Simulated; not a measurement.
# ZnO (CsCl type): a single-point run

Wanted: a converged single-point run for ZnO (CsCl type), and a check of what comes out. The structure is shown as the input types it.

Computed with an electronic-structure code (DFT, PBE, all-electron LAPW, scalar-relativistic, unless a step's input says otherwise).

### Step 1. Starting point

It takes space group Pm-3m (No. 221, cubic). Conventional cell: a = 2.409 Å, b = 2.409 Å, c = 2.409 Å, α = 90.00°, β = 90.00°, γ = 90.00°. Around Zn (site symmetry m-3m) lie 8 O at 2.09 Å. O (site symmetry m-3m) has 8 Zn at 2.09 Å as nearest neighbours.

Coordinates:

```cif
data_structure
_symmetry_space_group_name_H-M 'P 1'
_symmetry_Int_Tables_number 1
_cell_length_a 2.4094
_cell_length_b 2.4094
_cell_length_c 2.4094
_cell_angle_alpha 90.000
_cell_angle_beta 90.000
_cell_angle_gamma 90.000
_cell_volume 13.99
loop_
_atom_site_label
_atom_site_type_symbol
_atom_site_fract_x
_atom_site_fract_y
_atom_site_fract_z
_atom_site_occupancy
Zn1 Zn 0.00000 0.00000 0.00000 1
O1 O 0.50000 0.50000 0.50000 1
```

### Step 2. Input and run

The input, input.yaml:

```yaml
crystal:
  lattice:
    - [2.4093610557, 0.0, 0.0]
    - [0.0, 2.4093610557, 0.0]
    - [0.0, 0.0, 2.4093610557]
  atomss:
    - { symbol: Zn, position: [0.0, 0.0, 0.0] }
    - { symbol: O, position: [0.5, 0.5, 0.5] }
kpoints:
  mp_grid: { grid: [15, 15, 15] }
scf:
  occupations: { method: fermi_dirac, width: 0.05 }
  max_iter: 60
hamiltonian:
  xc: pbe
  pseudopotentials: { kind: all_electron, lapw: { basis_error: 0.001 } }
output:
  forces: true
  stress: true
  eigenvalues: true
  populations: true
```

Command:

```bash
> dft run input.yaml --threads 1 --pin off --max-ram 2048MiB --backend cpu --events-out ev --progress --plain --runs-dir out
```

Q: Will this input give a usable result? If not, why, and what should change?

The program refused the input before any cycle. The line that matters: «line 6 column 3: unknown field `atomss`, expected one of checkpoint, saddle_side, structure_sha256, lattice, periodic, ...»

A key is misspelt, and the program accepts no key that it doesn't know.

Remedy: correct the name of the key.
